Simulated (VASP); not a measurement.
# TiB₂, relaxation of the cell: which settings are enough?

TiB₂, P1 (no. 1), 3 atoms in the cell. RPBE, relaxation of the cell; PAW potentials Ti_sv, B (PBE set). VASP 6.6.1.

Wanted: cell lengths a, b, c within 0.2 %; volume within 0.4 %.

Cell lengths a, b, c: deviations are given in % of the longest one.

The series start from Relaxations run in a row: 2; Cutoff ENCUT (eV): 450; Force threshold EDIFFG (eV/Å): -0.01; Relaxation method: conjugate gradient, POTIM 0.5; Precision mode: Accurate. Each series keeps the choices made before it, and each single choice may use up half of a tolerance. Times cover all steps of a run.

## Relaxations run in a row

| Relaxations run in a row | Cell lengths a, b, c, largest deviation against the largest value | Volume (Å³/atom) |
|---|---|---|
| 1 | 0 % | 8.723 |
| 2 | 0 % | 8.723 |
| 3 (reference) | 0 % | 8.723 |

Chosen: 1, the loosest value from which every tighter one stays within half of the tolerance.

## Cutoff ENCUT (eV)

| Cutoff ENCUT (eV) | Cell lengths a, b, c, largest deviation against the largest value | Volume (Å³/atom) |
|---|---|---|
| 300 | 0.15 % | 8.686 |
| 350 | 0.085 % | 8.704 |
| 400 | 0.045 % | 8.714 |
| 450 | 0.004 % | 8.723 |
| 500 | 0.0046 % | 8.725 |
| 550 | 0.00031 % | 8.724 |
| 600 (reference) | 0 % | 8.724 |

Chosen: 400.

## Force threshold EDIFFG (eV/Å)

| Force threshold EDIFFG (eV/Å) | Cell lengths a, b, c, largest deviation against the largest value | Volume (Å³/atom) |
|---|---|---|
| -0.05 | 0.0071 % | 8.713 |
| -0.02 | 0.0071 % | 8.713 |
| -0.01 | 0.0062 % | 8.714 |
| -0.005 | 0.0012 % | 8.712 |
| -0.002 (reference) | 0 % | 8.712 |

Chosen: -0.05.

The chosen run and the next tighter one took the same steps, so the threshold itself isn't tested here.

## Relaxation method

| Relaxation method | Cell lengths a, b, c, largest deviation against the largest value | Volume (Å³/atom) |
|---|---|---|
| conjugate gradient, POTIM 0.5 | 0 % | 8.713 |
| conjugate gradient, POTIM 0.2 | 0.015 % | 8.713 |
| conjugate gradient, POTIM 1.0 | 0.026 % | 8.717 |
| quasi-Newton, POTIM 0.5 | 0.018 % | 8.715 |
| quasi-Newton, POTIM 0.5, at least 5 electronic steps | 0.018 % | 8.715 |
| velocity quench, POTIM 0.1 | 0.11 % | 8.687 |

Chosen: conjugate gradient, POTIM 0.5.

## Precision mode

| Precision mode | Cell lengths a, b, c, largest deviation against the largest value | Volume (Å³/atom) | Time (s) |
|---|---|---|---|
| Accurate | 0 % | 8.713 | 37 |
| Normal | 0.0015 % | 8.713 | 23 |
| High | 0.00062 % | 8.714 | 37 |

Chosen: Normal, the fastest of those that stay within half of the tolerance.

## All choices together

| Input | Cell lengths a, b, c, largest deviation against the largest value | Volume (Å³/atom) |
|---|---|---|
| EDIFF and PREC left to the program (naive) | 0.0098 % | 8.718 |
| chosen settings | 0.037 % | 8.713 |
| reference settings throughout | 0 % | 8.72 |

The tolerance is met.

Values of the reference run: Cell lengths a, b, c: 3.048, 3.048, 3.251 Å.

## The input

INCAR.step1:
```
SYSTEM = TiB2
ALGO     = Normal         ! electronic algorithm
EDIFF    = 1E-7           ! SCF threshold, eV
EDIFFG   = -0.05          ! ionic threshold
ENCUT    = 400            ! plane-wave cutoff, eV
GGA      = RP             ! functional
IBRION   = 2              ! ionic algorithm
ISIF     = 3              ! what is computed and relaxed
ISMEAR   = 1              ! smearing method
ISYM     = 0            
KPAR     = 8            
LASPH    = .TRUE.         ! aspherical terms in the spheres
LCHARG   = .FALSE.        ! write CHGCAR
LREAL    = .FALSE.        ! projectors in reciprocal space
LWAVE    = .FALSE.        ! write WAVECAR
NELM     = 100            ! most SCF steps
NSW      = 60             ! ionic steps
POTIM    = 0.5            ! step
PREC     = Normal         ! precision mode
SIGMA    = 0.1            ! smearing width, eV
```

INCAR.step2, as INCAR.step1 but for:
```
- EDIFFG = -0.05
- IBRION = 2
- ISIF = 3
- NSW = 60
- POTIM = 0.5
+ ISIF = 2
+ NSW = 0
```

KPOINTS:
```
k-points
0
Gamma
  10 10 9
```

POSCAR.step1:
```
TiB2
1.0
    3.1014200000     -0.0089240000     -0.0038270000
   -1.5584380000      2.7083380000      0.0184040000
   -0.0040790000      0.0202930000      3.3061190000
Ti B
1 2
Direct
    0.0099940000      0.0006900000     -0.0005370000
    0.6583590000      0.3351290000      0.5007070000
    0.3316470000      0.6641810000      0.4998300000
```

POSCAR.step2:
```
TiB2
1.0
    3.0472522114      0.0004204620     -0.0000022985
   -1.5232772464      2.6396047033      0.0001047945
    0.0000120722     -0.0000013037      3.2495937613
Ti B
1 2
Direct
    0.9998986770      0.9999889359      0.0000046250
    0.6666786020      0.3334317815      0.5000930769
    0.3334227210      0.6665792826      0.4999022981
```

Commands (each step's output is kept before the next begins):
```
cat potpaw_PBE.64/Ti_sv/POTCAR potpaw_PBE.64/B/POTCAR > POTCAR
cp INCAR.step1 INCAR
cp POSCAR.step1 POSCAR
mpirun -np 8 vasp_std > vasp.out
cp CONTCAR POSCAR
cp INCAR.step2 INCAR
cp POSCAR.step2 POSCAR
mpirun -np 8 vasp_std > vasp.out
```

The naive input happens to agree within the tolerance here, in 33 s.

Limits: the start was distorted on purpose (volume up by 6 %, random strain, atoms moved at random), so the space group given is the start's and not the crystal's.

The chosen input took VASP 6.6.1 23 s on 8 cores (AMD EPYC 9R45 (Zen 5)), a shared host.

## An input that fails: cell kept fixed (ISIF = 2) though it was to relax

It runs to its end, but against the unchanged starting input it is off by 2.3 % in the cell lengths a, b, c, 5.9 % in the volume.

Changes against the starting input:
```
(steps 1 and 2)
- ISIF = 3
+ ISIF = 2
(POSCAR.step3)
-    3.0486306033      0.0002887739      0.0000355742
-   -1.5240808912      2.6400503966     -0.0001988362
-    0.0000532688     -0.0003564481      3.2512159601
+    3.1014200000     -0.0089240000     -0.0038270000
+   -1.5584380000      2.7083380000      0.0184040000
+   -0.0040790000      0.0202930000      3.3061190000
-    0.0001047883      0.9999802957      0.9999878041
-    0.6666651123      0.3333454725      0.5001303228
-    0.3332300994      0.6666742318      0.4998818731
+    0.9998582083      0.9999267530      0.9999739034
+    0.6664588846      0.3331611041      0.5001441224
+    0.3336829071      0.6669121430      0.4998819742
```
